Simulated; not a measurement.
Relaxing SrW₂

Theory: DFT PBE, scalar-relativistic, plane waves, PAW. Cutoff 420 eV, Γ-centred k mesh, Gaussian smearing, no spin polarisation in the final step.

A relaxed cell is given with its space group left out.

```
CELL_PARAMETERS angstrom
-3.79116 3.79116 2.56485
3.79116 -3.79116 2.56485
3.79116 3.79116 -2.56485
ATOMIC_POSITIONS crystal
Sr 0.75000 0.75000 0.00000
Sr 0.25000 0.25000 0.00000
W 0.10642 0.60642 0.71284
W 0.60642 0.89358 0.50000
W 0.89358 0.39358 0.28716
W 0.39358 0.10642 0.50000
```

Energies over the elements count from the elements' standard structures at the same level, with no empirical corrections.

Problem. What space group does it have?

Solution. I4/mcm (No. 140). Conventional cell: a = 7.582 Å, c = 5.130 Å. Sr is coordinated by 2 Sr at 2.56 Å and 8 W at 3.35 Å; around W lie 1 W at 2.28 Å.

Problem. How far does it lie from the elements in energy?

Solution. 2.09 eV/atom.

Problem. Is it a metal?

Solution. Yes, bands cross the Fermi level on the 10×10×10 mesh.

The final run used a 10×10×10 mesh on its 6-atom cell and 0.10 eV smearing. For metals, differences of a few meV/atom aren't resolved. Spin–orbit coupling is left out. The cell came from a trial start, so SrW₂ may not exist in this structure.

Cost: 3 runs of about 4.9 core-minutes in all, on Arm Neoverse V2 (shared hosts).